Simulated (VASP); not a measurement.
Runs of VASP 6.6.1 on LiAlH4. Symmetry: P4/mmm, No. 123, tetragonal system. The conventional cell has a = 3.322 Å, b = 3.322 Å, c = 5.775 Å, α = 90.00°, β = 90.00°, γ = 90.00°. Li (site symmetry 4/mmm) is surrounded by 8 H at 2.61 Å. Around Al (site symmetry 4/mmm) lie 6 H at 1.66 to 1.75 Å. Around H (site symmetry 4mm) lie 1 Al at 1.75 Å. H (site symmetry mmm) is surrounded by 2 Al at 1.66 Å. The cell was built by a generator and needn't be a form met in nature.

```csv
level,gap on the mesh (eV),pressure (GPa),relaxed volume (Å³/atom)
RPBE,2.09,0.0,10.87
RPBE+D3(BJ),(b),0.0,8.87
RPBE+D3,1.95,0.1,10.22
RPBE+D4,1.99,0.0,(a)
```

Alike in all rows: task relaxation of cell and atoms; potentials or basis VASP PAW PBE potentials, release 64 (Li_sv, Al, H); no spin polarisation; cell relaxed; k mesh 6 × 6 × 4; cutoff (eV) 600; smearing fermi-dirac 0.05 eV.

Estimate the missing entries.

(a) 10.19; (b) 1.63.

Caveats: the cutoff is under 1.25 times the usual one of these potentials, so pressure, stress and relaxed cells hold a basis-set (Pulay) error; the PAW data sets were made with another functional, which shifts forces and pressure a little; the volume moved by over 15 % at a fixed basis, so the end points are rough (some runs).

A k mesh can miss the band edges.

Wall-clock times with 6 atoms in the input: RPBE+D4 cell relaxation, 2.3 min; RPBE cell relaxation, 2.4 min; RPBE+D3 cell relaxation, 2.5 min; RPBE+D3(BJ) cell relaxation, 3.4 min. They ran on one MPI rank of Intel Xeon Platinum 8175M (Skylake/Cascade Lake). Launch command: `mpirun -np 1 vasp_std > vasp.out`. The times give a sense of scale, and aren't a controlled comparison. The hosts were shared, so the times are rough.
